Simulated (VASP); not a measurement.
Runs of VASP 6.6.1 on RuRh (an interface model). The cell holds a interface, 8 atoms: a = 2.719 Å, b = 2.719 Å, c = 27.826 Å, α = 90.00°, β = 90.00°, γ = 120.00°. The cell was built by a generator and needn't be a form met in nature.

| level | k mesh | dipole correction | mesh quality | gap on the mesh (eV) | largest force (eV/Å) | work function (eV) |
| --- | --- | --- | --- | --- | --- | --- |
| PBE | 4 × 4 × 1 | yes | coarse | none | 0.37 | 5.01 |
| PBE | 14 × 14 × 1 | yes | not flagged | none | 0.05 | 5.17 |
| PBE | 21 × 21 × 1 | yes | not flagged | none | 0.07 | (b) |
| PBE | 14 × 14 × 1 | no | not flagged | none | 0.05 | - |
| PBE+D3(BJ) | 14 × 14 × 1 | yes | not flagged | none | (a) | 5.17 |

Alike in all rows: task work function; potentials or basis VASP PAW PBE potentials, release 64 (Ru_pv, Rh_pv); no spin polarisation; cell as given; cutoff (eV) 520; smearing methfessel-paxton 0.1 eV.

Task: Fill in the values left out.

Result: (a) 0.21; (b) 5.14.

Caveats: some runs use coarse meshes.

A k mesh can miss the band edges, and the runs leave out spin-orbit coupling on Rh, Ru.

A gap of «none» marks a metal or a gap under the smearing width.

Not every run made on this cell is shown here.

Run times: 5 timed runs behind this took 86 s to 17 min of wall time each (median 7.8 min), on one MPI rank of Intel Xeon 6975P-C (Granite Rapids). Launch command: `mpirun -np 1 vasp_std > vasp.out`. The hosts were shared with other jobs.
